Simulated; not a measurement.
All numbers below come from DFT PBE, scalar-relativistic, plane waves, PAW. Settings: cutoff 420 eV, Γ-centred meshes spaced at most about 0.3 Å⁻¹, and about 0.25 Å⁻¹ or finer for metals (2π included), Gaussian smearing. Collinear spin in cells that started with moments and kept them past the coarse steps, no spin elsewhere.

All energies are static (0 K, no zero-point motion). All come from trial cells, and lower structures may exist.

Task: Order these relaxed structures of TiAl3N4 by energy, lowest first, with the energy over the lowest of them.
A. Space group Pm-3m (No. 221), cubic, a = 4.136 Å. Ti is surrounded by 6 N at 2.07 Å and 12 Al at 2.92 Å; Al has 6 N at 2.07 Å, 4 Ti at 2.92 Å and 8 Al at 2.92 Å; N on a site of symmetry 4/mmm has 2 Ti at 2.07 Å and 4 Al at 2.07 Å; N on a site of symmetry m-3m is surrounded by 6 Al at 2.07 Å.
B. Space group P4/mmm (No. 123), tetragonal, a = 2.906 Å, c = 8.356 Å. Ti has 6 N at 2.05–2.16 Å, 4 Ti at 2.91 Å and 8 Al at 2.97 Å; Al on a site of symmetry 4mm has 6 N at 2.04–2.14 Å, 8 Al at 2.89–2.91 Å and 4 Ti at 2.97 Å; around Al on a site of symmetry 4/mmm lie 6 N at 2.01–2.05 Å; N on a site of symmetry 4/mmm is surrounded by 6 Al at 2.04–2.05 Å; 2 more sites not described.

Result: B (0 meV/atom), A (59 meV/atom). Forms: B Ti and Al ordered on rock salt sites, P4/mmm; A Ti and Al ordered on rock salt sites, Pm-3m. Counting N atoms around Al and Ti (those within 1.25 times the shortest such distance or 1.15 times the sum of covalent radii): B has Ti 6, Al 6; A has Ti 6, Al 6.

With atoms moved at random, Pm-3m came back. Other cells relaxed within their symmetry can be saddle points. Some candidate types were left out of the draw beforehand, so a known form may be missing.

Of two of the runs behind this (PBE cell relaxation; inputs of 8 atoms), the shorter took 3.4 min of wall time and the longer 5.4 min, on one thread of Intel Xeon at 2.5 GHz (Skylake/Cascade Lake). Launch command: `dft run input.yaml --threads 1 --pin off --max-ram 2560MiB --backend cpu --events-out ev --progress --plain --runs-dir out`. The hosts were shared, and the program was a development build.
